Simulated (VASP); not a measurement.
Set up this calculation in VASP 6.6.1, as the native input.

| Quantity | Value |
| --- | --- |
| Task | single point |
| Functional | PBEsol |
| Potentials or basis | VASP PAW PBE potentials, release 64 (Hg, Se) |
| Cutoff | 520 eV |
| k mesh | 6 × 6 × 6 |
| Occupations | gaussian, width 0.05 eV |
| Spin | no spin polarisation |
| Dipole correction | no |
| Further INCAR settings | ALGO = Normal; EDIFF = 1e-06; NBANDS = 16 |

The structure of HgSe lies in POSCAR:

```
HgSe
1.0
    3.6373066959      0.0000000000      0.0000000000
    0.0000000000      3.6373066959      0.0000000000
    0.0000000000      0.0000000000      3.6373066959
Hg Se
1 1
Direct
    0.0000000000      0.0000000000      0.0000000000
    0.5000000000      0.5000000000      0.5000000000
```

Measurements of this composition are mostly on another form, of space group No. 216.

The input as run:

INCAR

```
SYSTEM = HgSe
ALGO = Normal ; EDIFF = 1E-6
ENCUT = 520 ; GGA = PS
ISIF = 2 ; ISMEAR = 0
LASPH = .True. ; LCHARG = .False.
LREAL = .False. ; LWAVE = .False.
NBANDS = 16 ; NELM = 100
PREC = Accurate ; SIGMA = 0.05
```

KPOINTS

```
k-points
0
Gamma
  6 6 6
  0 0 0
```

Potentials or basis: VASP PAW PBE potentials, release 64 (Hg, Se).

Run with:

```bash
$ cat potpaw_PBE.64/Hg/POTCAR potpaw_PBE.64/Se/POTCAR > POTCAR
$ mpirun -np 1 vasp_std > vasp.out
```

Results of the run:

```json
{"Pressure": "-5.1 GPa", "Band gap on the k mesh": "none (metal or under the smearing width)"}
```

Caveat: the PAW data sets were made with another functional, which shifts forces and pressure a little.

It took 12 s on 1 thread of Intel(R) Xeon(R) Platinum 8488C (Sapphire Rapids), on a shared host, peak memory 0.16 GiB.
